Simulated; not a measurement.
What a trial cell of Hf4N2O relaxes into

Theory: DFT PBE, scalar-relativistic, plane waves, PAW. Cutoff 420 eV, Gaussian smearing, Γ-centred meshes. Cell and atoms relax first on a coarse mesh, the cell is then made exact in the group found at 0.06 to 0.08 Å, and last on a converged mesh; the steps can't lower the symmetry of their start. No spin polarisation.

The guess for Hf4N2O was proposed by analogy with related compounds (P4/mmm, No. 123). Its size is a guess.

```
CELL_PARAMETERS angstrom
4.69000 0.00000 0.00000
0.00000 4.69000 0.00000
0.00000 0.00000 4.69000
ATOMIC_POSITIONS crystal
Hf 0.00000 0.00000 0.00000
Hf 0.50000 0.50000 0.00000
Hf 0.00000 0.50000 0.50000
Hf 0.50000 0.00000 0.50000
N 0.00000 0.50000 0.00000
N 0.50000 0.00000 0.00000
O 0.00000 0.00000 0.50000
```

Formation energies are uncorrected and refer to the elements' standard structures at the same level (N₂, O₂ as molecules).

**Question.** What does it relax into?

**Answer.** The symmetry stays P4/mmm (No. 123). The volume per atom shrinks by 9.0 %, from 14.7 to 13.4 Å³. The shortest distance goes from 2.35 Å (Hf–N and Hf–O) to 2.23 Å (Hf–N and Hf–O). Conventional cell: a = 4.588 Å, c = 4.462 Å. Hf on a site of symmetry 4/mmm has 2 O at 2.23 Å, 4 N at 2.29 Å and 12 Hf at 3.20–3.24 Å; around Hf on a second site of symmetry 4/mmm lie 4 N at 2.29 Å and 12 Hf at 3.20–3.24 Å; Hf on a site of symmetry mmm is surrounded by 2 N at 2.23 Å, 2 O at 2.29 Å and 12 Hf at 3.20–3.24 Å; N has 6 Hf at 2.23–2.29 Å; around O lie 6 Hf at 2.23–2.29 Å.

```yaml
crystal:
  lattice:
    - [4.58779, 0.00000, 0.00000]
    - [0.00000, 4.58779, 0.00000]
    - [0.00000, 0.00000, 4.46188]
  atoms:
    - { symbol: Hf, position: [0.00000, 0.00000, 0.00000] }
    - { symbol: Hf, position: [0.50000, 0.50000, 0.00000] }
    - { symbol: Hf, position: [0.00000, 0.50000, 0.50000] }
    - { symbol: Hf, position: [0.50000, 0.00000, 0.50000] }
    - { symbol: N, position: [0.00000, 0.50000, 0.00000] }
    - { symbol: N, position: [0.50000, 0.00000, 0.00000] }
    - { symbol: O, position: [0.00000, 0.00000, 0.50000] }
```

**Question.** Give its energy and gap.

**Answer.**

- Formation energy: −1.56 eV/atom
- Gap on the 8×8×8 mesh of the 7-atom cell: 0 eV (a metal)

The last run used Gaussian smearing of 0.10 eV. These runs have no spin–orbit coupling, which can matter for Hf. Symmetry constrained the relaxation, so the result can be a saddle point. Another cell of the same search, in P-3m1, lies 62 meV/atom lower, so this cell isn't the stable form at this level.

Time and hardware: 3 of the runs behind this (PBE cell relaxation; inputs of 7 atoms) took 62 s to 3.2 min of wall time each, on one thread of Arm Neoverse V1. Launch command: `dft run input.yaml --threads 1 --pin off --max-ram 2560MiB --backend cpu --events-out ev --progress --plain --runs-dir out`. The hosts were shared, so the times are rough. The program was a development build.
